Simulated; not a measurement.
## SnGeTe$_{2}$ (Pm) at 3 levels of theory

One geometry, relaxed with PBE; plane waves with PAW potentials, scalar-relativistic. No spin polarisation. Gaps are the least over mesh and band path; pressure is positive in compression.

```cif
data_structure
_symmetry_space_group_name_H-M 'Pm'
_symmetry_Int_Tables_number 6
_cell_length_a 4.5428
_cell_length_b 4.3736
_cell_length_c 6.3180
_cell_angle_alpha 90.000
_cell_angle_beta 92.314
_cell_angle_gamma 90.000
_cell_volume 125.43
loop_
_atom_site_label
_atom_site_type_symbol
_atom_site_symmetry_multiplicity
_atom_site_Wyckoff_symbol
_atom_site_fract_x
_atom_site_fract_y
_atom_site_fract_z
_atom_site_occupancy
Sn1 Sn 1 a 0.50775 0.00000 0.49471 1
Ge1 Ge 1 b 0.04850 0.50000 0.97398 1
Te1 Te 1 b 0.98194 0.50000 0.52382 1
Te2 Te 1 a 0.46181 0.00000 0.00750 1
```

```csv
level,cutoff (eV),k mesh,gap (eV),pressure (GPa)
PBE,420,8×8×6,0.16,0.0
```

Question: What comes out on the same cell with r2SCAN, LDA?

Answer:
```tsv
level	cutoff (eV)	k mesh	gap (eV)	pressure (GPa)
r2SCAN	500	8×8×6	0.24	-0.9
LDA	420	8×8×6	0.15	-3.5
```

Spin-orbit coupling matters for the bands of heavy elements and is left out.

It was reached by relaxing an invented guess, and it needn't be the stable form of this composition.

Wall-clock times with 4 atoms in the input, where recorded: PBE cell relaxation, 60 s; LDA single point, 1.9 min; PBE single point, 1.9 min; r2SCAN single point, 3 min. They ran on one thread of Intel Xeon 6975P-C (Granite Rapids). Each time covers all that its run computed. The hosts were shared, so the times are rough. The program was a development build.
